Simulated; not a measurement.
Strain and the gap of HfTe2 (1T monolayer)

A free-standing 1T monolayer of HfTe2, relaxed with r2SCAN. The sheet's in-plane cell has a = 4.029 Å, b = 4.029 Å (γ = 120.0°), and its outermost atoms lie 3.45 Å apart along the normal. Hf is surrounded by 6 Te at 2.90 Å; Te is surrounded by 3 Hf at 2.90 Å.

The axes x, y and z are those of this cell:
```xyz
3
Lattice="4.0292 0.0000 0.0000 -2.0146 3.4894 0.0000 0.0000 0.0000 31.3519" Properties=species:S:1:pos:R:3 pbc="T T F"
Hf    0.0000    0.0000    9.0000
Te    0.0000    2.3263   10.7238
Te    2.0146    1.1631    7.2762
```
Periodic in the plane only; c spans the vacuum.

Unstrained: The HSE06 gap is indirect, 0.374 eV (Γ to M), below the direct gap of 1.218 eV at Γ. Meshes: HSE06 6×6×1. Strains are changes of length per length. After each strain the atoms were relaxed again with r2SCAN within the symmetry that the strain leaves, so tilts or polar shifts that break it weren't tested; points keep the names that they have in the unstrained zone. (Calculated; spin-unpolarised; the phase may be known or hypothetical.)

Changes of the least gap in eV (an overlap counts as a negative gap):
```json
{"strain": "in-plane biaxial -1.5 %", "area change (%)": "-3.0", "space group": "–", "HSE06": "-0.245"}
```

In-plane biaxial -1.5 %. HSE06: the gap goes from 0.374 to 0.129 eV (-0.245 eV); so small a gap is at the limit of these settings. For HSE06, dE_g/d ln A = 8.1 eV over this step.

No spin-orbit coupling is included; it can move band edges with weight on the heavy atoms by tenths of an eV.

The meshes of the hybrids are coarse, so their gaps aren't converged to the digits shown.

Two timed runs behind this (HSE06 single point; inputs of 3 atoms) took 2.8 min of wall time each, on 4 threads of Arm Neoverse V2. Launch command: `dft run input.yaml --threads 4 --pin off --max-ram 5529MiB --backend cpu --events-out ev --progress --plain --runs-dir out`. The hosts were shared, and the program was a development build.
